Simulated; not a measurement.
Level of theory: DFT PBE, scalar-relativistic, plane waves, PAW. All cells share a 420 eV cutoff and Γ-centred k meshes spaced about 0.3 Å⁻¹ or finer (0.25 for metals, 2π included). No spin polarisation.

All energies are static (0 K, no zero-point motion).

Two forms of Si₇N were relaxed alike.

A.

```
Si N
1.0
     5.18954    0.00000    0.00000
     0.00000    5.18954    0.00000
     0.00000    0.00000    5.18954
Si N
7 1
Cartesian
  1.1670 1.1670 1.1670
  0.0000 2.5948 2.5948
  2.5948 2.5948 0.0000
  2.5948 0.0000 2.5948
  4.0226 1.1670 4.0226
  4.0226 4.0226 1.1670
  1.1670 4.0226 4.0226
  0.0000 0.0000 0.0000
```

B.

```
Si N
1.0
     3.59832    2.07749    6.48011
    -3.59832    2.07749    6.48011
     0.00000   -4.15498    6.48011
Si N
14 2
Direct
  0.43942 0.43942 0.43942
  0.56058 0.56058 0.56058
  0.43703 0.94397 0.43703
  0.56297 0.05603 0.56297
  0.56297 0.56297 0.05603
  0.43703 0.43703 0.94397
  0.96096 0.96096 0.40007
  0.40007 0.96096 0.96096
  0.96096 0.40007 0.96096
  0.59993 0.03904 0.03904
  0.03904 0.03904 0.59993
  0.03904 0.59993 0.03904
  0.94397 0.43703 0.43703
  0.05603 0.56297 0.56297
  0.09489 0.09489 0.09489
  0.90511 0.90511 0.90511
```

**Question.** Which is lower in energy, and by how much?

**Answer.** B is lower, by 121 meV/atom. A has space group P-43m (No. 215), 17.5 Å³/atom and no gap on its mesh; B has space group R-3m (No. 166), 18.2 Å³/atom and no gap. Counting Si atoms around N (those within 1.25 times the shortest such distance or 1.15 times the sum of covalent radii), A has N 4 and B has N 3. A and B both hold Si–Si bonds in all directions. The lower one is the more open, so pressure narrows the difference. Both come from trial cells of a structure search.

Trial moments fell under 0.15 μB along the way in P-43m and R-3m; another start might hold them. With atoms moved at random, B came back. A had no clear such test and can be a saddle point.

Wall time of the runs, where recorded: PBE single point (3 runs, 8 to 16 atoms), 3.2 to 6.7 s each on one thread; PBE cell relaxation (2 runs, 8 to 16 atoms), 7.8 to 47 s each on one thread; PBE phonon run, 3.6 min on 3 threads. They ran on AMD EPYC 9R45 (Zen 5). Launch command of the longest: `dft run input.yaml --threads 3 --pin off --max-ram 7680MiB --backend cpu --events-out ev --progress --plain --runs-dir out`. The times give a sense of scale, and aren't a controlled comparison. The hosts were shared, so the times are rough. The program was a development build.
